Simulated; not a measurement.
# AgI: the band gap up the ladder of functionals

An exercise on one series of results from a longer session: the logs are not shown, and one member is left open.

The runs shown are made with an electronic-structure code. PAW datasets, plane waves. (Simulation; spin polarisation is off.)

**The cell**

The cell was relaxed beforehand with r2SCAN.

The symmetry is P6_3mc (No. 186, hexagonal); a = 4.651 Å, c = 7.599 Å in the conventional setting, 35.59 Å³ an atom. Near Ag stand 4 I at 2.85 Å; near I stand 4 Ag at 2.85 Å.

As a file:

Space group P6_3mc (No. 186). a = 4.651 Å, b = 4.651 Å, c = 7.599 Å, α = 90.00°, β = 90.00°, γ = 120.00°
```
atom  site  symmetry       x       y       z
  Ag    2b       3m.  0.3333  0.6667  0.0000
   I    2b       3m.  0.3333  0.6667  0.3750
```

The first run:

The input, input.yaml:

```yaml
crystal:
  lattice:
    - [4.6508441734, 0.0, 0.0]
    - [-2.3254220867, 4.0277492032, 0.0]
    - [0.0, 0.0, 7.5992557289]
  atoms:
    - { symbol: Ag, position: [0.3333333333, 0.6666666667, 4.9601e-06] }
    - { symbol: Ag, position: [0.6666666667, 0.3333333333, 0.5000049601] }
    - { symbol: I, position: [0.3333333333, 0.6666666667, 0.3749950399] }
    - { symbol: I, position: [0.6666666667, 0.3333333333, 0.8749950399] }
kpoints:
  mp_grid: { grid: [6, 6, 4] }
  band_path:
    path:
      - [[0.0, 0.0, 0.0], [0.5, 6.785995454508e-17, 4.82496988585e-19], [0.3333333333333, 0.3333333333333, 3.216646590544e-19], [0.0, 0.0, 0.0], [8.334277750227e-36, -1.154007914715e-35, 0.5], [0.5, 6.781479589596e-17, 0.5], [0.3333333333333, 0.3333333333333, 0.5], [8.334277750227e-36, -1.154007914715e-35, 0.5]]
      - [[0.5, 6.781479589596e-17, 0.5], [0.5, 6.785995454508e-17, 4.82496988585e-19]]
      - [[0.3333333333333, 0.3333333333333, 0.5], [0.3333333333333, 0.3333333333333, 3.216646590544e-19]]
    npoints: 10
hamiltonian:
  xc: pbe
scf:
  occupations: { method: fermi_dirac, width: 0.02 }
  n_extra_bands: 5
output:
  forces: true
  stress: true
  eigenvalues: true
  write_density: true
  write_potential: true
  elf: true
  volumetric_format: npy
```

Started as:

```sh
> dft run input.yaml --threads 2 --pin off --max-ram 2211MiB --backend cpu --events-out ev --progress --plain --runs-dir out
```

Steps of the session up to this table: Band structure with PBE; Single point with r2SCAN; Single point with HSE06; PBE+SOC at the same geometry; PBE0 at the same geometry.

One of the session's tables, all rows but one given; the rest of the session is left out.

```
  level  gap (eV)
    PBE      1.37
 r2SCAN         ?
  HSE06      2.53
PBE+SOC      1.14
   PBE0      3.19
```

Estimate the missing values for r2SCAN.

**Answer.** gap (eV): 1.86. In the column «gap (eV)» it lies between PBE (1.37) and HSE06 (2.53).

Meshes: PBE 6×6×4, r2SCAN 6×6×4, HSE06 6×6×2, PBE+SOC 6×6×4, PBE0 6×6×2

In words: PBE+SOC gives the least gap, 1.14 eV, and PBE0 the largest, 3.19 eV. PBE reaches 54 % of the HSE06 value, and r2SCAN 74 %. PBE0 lies 0.66 eV above HSE06, which differs from it by screening the long-range exchange.

To keep in mind: Warnings in the runs' records: stress exchange threshold loose, stress scf threshold loose.

Run times: 5 timed runs behind this (inputs of 4 atoms) needed 16 s to 3.2 min of wall time each (median 60 s), on 2 threads of Arm Neoverse V1. Among them: r2SCAN single point, 16 s; PBE band structure, 24 s; PBE0 single point, 3.1 min; HSE06 single point, 3.2 min. Each time covers all that its run computed. The hosts were shared, and the program was a development build.
